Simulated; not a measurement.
Trial structure of MoW3, not yet relaxed:

```xyz
4
Lattice="2.9138 0.0000 0.0000 0.0000 2.9138 0.0000 0.0000 0.0000 8.2416" Properties=species:S:1:pos:R:3 pbc="T T T"
Mo    1.4569    1.4569    4.1208
W     0.0000    0.0000    6.1812
W     1.4569    1.4569    0.0000
W     0.0000    0.0000    2.0604
```

Level of theory: DFT PBE, scalar-relativistic, plane waves, PAW. Settings: cutoff 420 eV, Γ-centred mesh 6×6×2 on the computed 4-atom cell, Gaussian smearing of 0.10 eV; no spin polarisation.

Energies over the elements count from the elements' standard structures at the same level, with no fitted energy shifts.

Q: Estimate its pressure, forces and energy as it stands.

A: The pressure is -15.6 GPa (the mean over three directions, positive in compression), the largest force is 0.09 eV/Å, and the energy is +0.54 eV/atom against the elements. The shortest distance is 2.91 Å.

Q: Is it a good guess?

A: A rough one: relaxing gains about 0.54 eV/atom (the start's value is from the coarse mesh, so the gain is rough) in 20 ionic steps and ends at 0.00 eV/atom on the finer mesh. The symmetry stays P4/mmm (No. 123). The volume per atom shrinks by 8.3 %, from 17.5 to 16.0 Å³. The shortest distance goes from 2.91 Å (Mo–W, Mo–Mo and W–W) to 2.75 Å (Mo–W). The ratio c/a of the conventional cell changes by a factor of 0.71. Conventional cell: a = 3.177 Å, c = 6.358 Å. Mo is surrounded by 8 W at 2.75 Å, 4 Mo at 3.18 Å and 2 W at 3.18 Å; W on a site of symmetry 4mm is surrounded by 4 Mo at 2.75 Å, 4 W at 2.75 Å and 6 W at 3.17–3.19 Å; W on a site of symmetry 4/mmm has 8 W at 2.75 Å, 4 W at 3.18 Å and 2 Mo at 3.18 Å.

The last run used a 14×14×8 mesh (in the run's order of axes) for its 4-atom cell and Gaussian smearing of 0.10 eV. For metals, differences of a few meV/atom aren't resolved. These runs have no spin–orbit coupling, which can matter for W. The relaxation can't lower the symmetry of the start, and the grade says only how near the guess is to its own end. Symmetry constrained the relaxation, so the result can be a saddle point.

Wall time of the runs with 4 atoms in the input, where recorded: PBE single point (2 runs), 3.2 to 13 s each; PBE cell relaxation (3 runs), 20 s to 1.8 min each. They ran on one thread of Intel Xeon at 2.7 GHz. Launch command: `dft run input.yaml --threads 1 --pin off --max-ram 2560MiB --backend cpu --events-out ev --progress --plain --runs-dir out`. This isn't a like-for-like benchmark. The hosts were shared, and the program was a development build.
